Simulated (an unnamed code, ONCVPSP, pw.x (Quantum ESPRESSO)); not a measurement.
# Equation-of-state test of one ONCV potential (Pb)

```json
{
 "Element": "Pb",
 "Generator": "ONCVPSP 4.0.1.1 (patched build)",
 "Type": "optimised norm-conserving Vanderbilt (ONCV)",
 "Functional": "PBE",
 "Relativity": "scalar-relativistic",
 "Frozen core": "[Kr] 4d10 4f14",
 "Valence charge": "22",
 "Reference configuration": "5s2 5p6 5d10 6s2 6p2",
 "Partial waves": "5s+6s: rc 1.25 bohr, ncon 4, nbas 7, qcut 9.6 1/bohr, 2 projectors; 5p+6p: rc 1.55 bohr, ncon 4, nbas 7, qcut 9.6 1/bohr, 3 projectors, debl 3.2 Ha; 5d: rc 1.50 bohr, ncon 3, nbas 7, qcut 9.6 1/bohr, 2 projectors, debl 0.9 Ha",
 "Local potential": "polynomial inside 1.10 bohr (lpopt 5, dvloc0 1 Ha)",
 "Core correction": "Teter function, fcfact 3.5, rcfact 1.3"
}
```

Crystal test: diamond Pb in pw.x 7.5, no spin, 8³ k-points, Fermi–Dirac smearing 0.01 Ry, cutoffs 100/400 Ry. The reference is all-electron LAPW (unnamed code) with the same functional, mesh and smearing; V0 and B0 come from Birch–Murnaghan fits to the pressures at five volumes. Errors are pseudo minus all-electron; Δ is the rms difference of the E(V) curves that follow from these fits, minima aligned, over ±6 % about the mean V0. Mesh and smearing are coarse, so the numbers serve the comparison and aren't converged zero-temperature values; the lattice is a test structure that the element need not adopt.

```csv
V (Å³/atom),P all-electron (GPa),P pseudo (GPa)
41.914,1.43,1.42
43.017,0.65,0.65
44.120,-0.02,-0.01
45.223,-0.59,-0.58
46.326,-1.09,-1.08
```

All-electron: a0 = 7.066 Å (V0 = 44.09 Å³/atom), B0 = 24.9 GPa.

Pseudopotential: mean pressure error (GPa): +0.00; a0 (Å): 7.066; a0 error (%): +0.01; B0 error (%): -0.7; Δ (meV/atom): 0.1.

At the middle volume, how do free energy and pressure move when the wave cutoff is lowered (ecutrho kept at four times it)?

```json
{"cutoff (Ry)": "45", "shift of F (meV/atom)": "+6805.3", "shift of P (GPa)": "-87.84"}
{"cutoff (Ry)": "60", "shift of F (meV/atom)": "+997.7", "shift of P (GPa)": "-20.63"}
{"cutoff (Ry)": "80", "shift of F (meV/atom)": "+30.6", "shift of P (GPa)": "-1.32"}
```

The run at the middle volume (29 k-points, 8 iterations) took about 4.5 min on one core of a shared host (Neoverse-N1, 64 threads, 124 GiB, load 60).
